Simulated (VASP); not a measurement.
# BeTe: on-the-fly training of a machine-learned force field

BeTe, F-43m (no. 216), 64 atoms in the cell. RPBE, machine-learned force field (on-the-fly training); PAW potentials Te, Be (PBE set).

Atoms in the training cell: 64; Temperature the field is meant for (K): 300; Ensemble of the training: NpT, Langevin, temperature ramp.

## Input

INCAR:
```
SYSTEM = BeTe
PREC     = Normal         ! precision mode
ENCUT    = 330            ! plane-wave cutoff, eV
EDIFF    = 1E-6           ! SCF threshold, eV
ISMEAR   = 0              ! smearing method
SIGMA    = 0.05           ! smearing width, eV
ALGO     = Normal         ! electronic algorithm
LREAL    = Auto         
LASPH    = .TRUE.         ! aspherical terms in the spheres
NELM     = 80             ! most SCF steps
NELMIN   = 4            
LWAVE    = .FALSE.        ! write WAVECAR
LCHARG   = .FALSE.        ! write CHGCAR
GGA      = RP             ! functional
KPAR     = 4            
NCORE    = 2            
IBRION   = 0              ! ionic algorithm
NSW      = 6000           ! ionic steps
POTIM    = 1.5            ! step
TEBEG    = 90           
TEEND    = 390          
ISYM     = 0            
MDALGO   = 3            
LANGEVIN_GAMMA= 10 10        
ISIF     = 3              ! what is computed and relaxed
RANDOM_SEED= 457021 0 0   
LANGEVIN_GAMMA_L= 5            
PMASS    = 100          
ML_LMLFF = .TRUE.       
ML_MODE  = train        
NWRITE   = 0            
ML_MCONF = 600          
ML_MB    = 1200          
```

KPOINTS:
```
k-points
0
Monkhorst-Pack
  2 2 2
```

POSCAR:
```
BeTe
1.0
   11.080000000000      0.000000000000      0.000000000000
    0.000000000000     11.080000000000      0.000000000000
    0.000000000000      0.000000000000     11.080000000000
Te Be
32 32
Direct
    0.870657411055      0.367828380890      0.373655081469
    0.127276779268      0.631151876530      0.375594077975
    0.122007324979      0.370750286884      0.629054579986
    0.383852615756      0.376477087234      0.368321324924
    0.619810838238      0.633664363298      0.376098641375
    0.865620208434      0.874546771519      0.368700942382
    0.121592302740      0.122357369188      0.371137292211
    0.627996634316      0.374658379213      0.621808133982
    0.877218255378      0.629493801302      0.616102761527
    0.123609764659      0.869689093740      0.624062336327
    0.868017588014      0.375112041845      0.874794842558
    0.123351961637      0.619325307734      0.872854564997
    0.119090276706      0.367661324479      0.126217251259
    0.368992689867      0.881337343508      0.378880438570
    0.614181498055      0.126473622037      0.369034025482
    0.375179010217      0.625236274328      0.614232329667
    0.623735979113      0.873614855426      0.630209389162
    0.868602273603      0.128996616775      0.619048883955
    0.373206005996      0.370448701254      0.882845115283
    0.628076966244      0.638168226550      0.878476081475
    0.879575772926      0.879552434348      0.871715099986
    0.124620784585      0.132312575096      0.872852613185
    0.626022380133      0.374885071514      0.128299006279
    0.873023959881      0.624174935620      0.126312534812
    0.125557887032      0.870316032060      0.129850810703
    0.367968513313      0.118495764176      0.618055098584
    0.380236311980      0.873047247100      0.869741680261
    0.618848259598      0.127280493524      0.869287866448
    0.368111489837      0.628324872179      0.118519633246
    0.623253945032      0.874963385161      0.122588436641
    0.874707072410      0.132249675988      0.122200934192
    0.368180647154      0.115053723618      0.123891158212
    0.498092471063      0.001435510326     -0.002513959883
    0.747408094965      0.246093958044     -0.002814583605
    0.750867653644     -0.002059671808      0.250543908950
    0.010295237545      0.002594502622     -0.008534782557
    0.259387344326      0.251883449657     -0.005097905883
    0.504911817460      0.500095608001     -0.003331508302
    0.746569446252      0.744620405468      0.000260572115
    0.255787816031     -0.001760209921      0.252278831002
    0.510156928089      0.243422794406      0.251394525220
    0.748340594259      0.494263956138      0.244444870761
    0.499917228467      0.002349440855      0.497121354761
    0.750294533634      0.253910877190      0.501605927330
    0.754703990197      0.002498532174      0.752642630013
    0.009891520207      0.503374576933      0.000701107215
    0.253844461029      0.745022795981     -0.001828726277
    0.004295419788      0.253415812455      0.258384630095
    0.250056713153      0.492081257453      0.260544658470
    0.505918192115      0.744266764800      0.257450308682
    0.000175466419     -0.009822718971      0.497723715227
    0.247244203065      0.258614701229      0.495710819339
    0.498626620900      0.498501295270      0.497947800923
    0.745050140464      0.751186391204      0.505831072092
    0.253378940349     -0.005022558390      0.743773560882
    0.500644261120      0.246173753627      0.746587550638
    0.740904180981      0.510562228895      0.754963641620
   -0.005273866418      0.754918106138      0.257269785772
   -0.012939819583      0.497027374807      0.497899061996
    0.253510403269      0.749342245006      0.498752176882
   -0.000316090555      0.260036059790      0.761696645143
    0.247157979583      0.494984238304      0.764580612711
    0.494694523647      0.746894934921      0.750198094816
    0.002616856918      0.755572394672      0.752117205171
```

Commands:
```
cat potpaw_PBE.64/Te/POTCAR potpaw_PBE.64/Be/POTCAR > POTCAR
# POSCAR: the crystal's sites, moved at random by about 0.06 A along each axis
mpirun -np 8 vasp_std > vasp.out
cp ML_ABN ../ML_AB.train
cp ML_FFN ../ML_FF.train
```

## Result

- MD steps with a DFT calculation: 89
- MD steps: 6000
- Force error on the training data while learning (meV/Å): 11.8
- Energy error on the training data while learning (meV/atom): 0.127
- Last threshold of the force error (eV/Å): 0.0067

Errors on the training data as learning went on:

| MD step | Energy (meV/atom) | Forces (meV/Å) | Stress (kbar) |
|---|---|---|---|
| 1 | 0.319 | 16.8 | 108.60 |
| 3 | 0.008 | 23.1 | 0.02 |
| 5 | 0.007 | 14.4 | 0.03 |
| 7 | 0.002 | 11.6 | 0.05 |
| 9 | 0.007 | 10.5 | 0.06 |
| 11 | 0.010 | 9.9 | 0.08 |
| 13 | 0.012 | 9.5 | 0.11 |
| 22 | 0.025 | 9.2 | 0.15 |
| 34 | 0.037 | 9.5 | 0.18 |
| 56 | 0.046 | 9.9 | 0.20 |
| 1639 | 0.081 | 10.0 | 0.21 |
| 2634 | 0.105 | 10.3 | 0.20 |
| 3500 | 0.114 | 10.6 | 0.18 |
| 4295 | 0.130 | 10.9 | 0.21 |
| 4828 | 0.128 | 11.2 | 0.22 |
| 5069 | 0.118 | 11.4 | 0.23 |
| 5390 | 0.116 | 11.6 | 0.22 |

DFT calculations in each fifth of the run: 25, 12, 15, 13, 24.

ML_LOGFILE:
```
ML_LOGFILE 0.2.5

* MEMORY INFORMATION ********************

Estimated memory consumption for ML force field generation (MB):

Persistent allocations for force field  :    402.4
|
|-- CMAT for basis  :     30.6
|-- SINV for basis  :      7.6
|-- FMAT for basis  :    336.3
|-- DESC for basis  :      3.3
|-- DESC product matrix  :      3.9

Persistent allocations for ab initio data     :      3.3
|
|-- Ab initio data  :      3.1
|-- Ab initio data (new)  :      0.1

Temporary allocations for sparsification  :    170.2
|
|-- SVD matrices  :    170.1

Other temporary allocations  :     23.0
|
|-- Descriptors  :      4.4
|-- Regression  :     13.5
|-- Prediction  :      5.2

Total memory consumption  :    606.2

********************

* MACHINE LEARNING SETTINGS ********************

General settings
------------------------------------------------------------
Machine learning operation mode in strings (supertag)  :         train (I) ML_MODE
Machine learning operation mode  :             0     ML_ISTART
Machine learning force field type  :        kernel     ML_TYPE
Controls the verbosity of the output at each MD step when machine learning is used  :             1     ML_OUTPUT_MODE
[... 435 lines left out ...]

Program part                                         system clock (sec)       cpu time (sec)
---------------------------------------------------|--------------------|-------------------
Setup (file I/O, parameters,...)                   |              0.497 |              0.379
Descriptor and design matrix                       |             13.601 |             13.002
Sparsification of configurations                   |              0.972 |              0.909
Regression                                         |              2.253 |              2.144
Prediction                                         |            112.293 |            110.138
---------------------------------------------------|--------------------|-------------------
TOTAL                                              |            129.616 |            126.572

********************
```

Limits: These errors are on the data that the field was fitted to, not on fresh structures.

VASP 6.6.1 took 4363 s on 8 cores (Intel Xeon Platinum 8488C (Sapphire Rapids)), a shared host.
